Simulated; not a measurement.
TePt:

```
Pt Te
1.0
     3.55919    0.00000    0.00000
     0.00000    3.55919    0.00000
     0.00000    0.00000    3.55919
Pt Te
1 1
Direct
  0.00000 0.00000 0.00000
  0.50000 0.50000 0.50000
```

Measurements of this composition are mostly on another form, of space group No. 166.

Base run:

| Item | Value |
| --- | --- |
| Program | unnamed code |
| Functional | PBE |
| Potentials or basis | built-in PAW |
| Cutoff | 420 eV |
| Density cutoff | 1680 eV |
| k mesh | 8 × 8 × 8 |
| Occupations | fermi-dirac, width 0.05 eV |
| Spin | no spin polarisation |

Its results: band gap on the k mesh none (metal or under the smearing width); pressure -9.7 GPa.

Question: The run is repeated on the same cell with these changes: functional from PBE to r2SCAN; cutoff from 420 eV to 500 eV; density cutoff from 1680 eV to 2000 eV. What comes out?

Answer: Band gap on the k mesh none (metal or under the smearing width); pressure -11.2 GPa.

Caveats: the PAW data sets come from PBE, with cores solved anew for the run's functional, which leaves a small shift of forces and pressure (some runs).

Not every run made on this cell is shown here.

Wall times with 2 atoms in the input: PBE single point, 1.5 s on one thread of Intel Xeon at 2.3 GHz; r2SCAN band structure, 4.9 s on 2 threads of Arm Neoverse V2. The times give a sense of scale, and aren't a controlled comparison. The hosts were shared with other jobs. The program was a development build.
